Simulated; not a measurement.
**Relaxing cadmium (fcc)**

Level of theory: DFT, BLYP, plane waves (420 eV) with PAW, scalar-relativistic. The PAW files were generated under PBE, with cores re-solved for the functional.

k-point mesh 12×12×12, Fermi-Dirac smearing 0.1 eV, no spin polarisation. Cell and atoms relax.

Starting structure:

```yaml
crystal:
  lattice:
    - [0.0, 2.2099191412, 2.2099191412]
    - [2.2099191412, 0.0, 2.2099191412]
    - [2.2099191412, 2.2099191412, 0.0]
  atoms:
    - { symbol: Cd, position: [0.0, 0.0, 0.0] }
hamiltonian:
  xc: blyp
  pseudopotentials:
    kind: paw
    paw:
      Cd: "pseudopotentials/Cd.paw"
basis:
  ecutwfc: 420
  fft_grid_basis: typed
kpoints:
  mp_grid: { grid: [12, 12, 12], shift: [0, 0, 0] }
magnetization:
  spin_polarized: false
scf:
  occupations: { method: fermi_dirac, width: 0.1 }
relax:
  max_steps: 60
  f_tol: 0.01
  cell: {}
output:
  write_density: true
  write_potential: true
  elf: true
  volumetric_format: npy
```

Question: The pressure at the start is 7.9 GPa. By how much does the volume change?

Answer: From 21.59 to 26.46 Å³ per atom, 22.6 %. The final cell has a = 4.730 Å.

Question: How much energy does the relaxation gain?

Answer: 93.2 meV per atom.

Timing: the BLYP relaxation behind this took 4 s of wall time on 2 threads of Arm Neoverse V1. The host was shared with other jobs. The program was a development build.
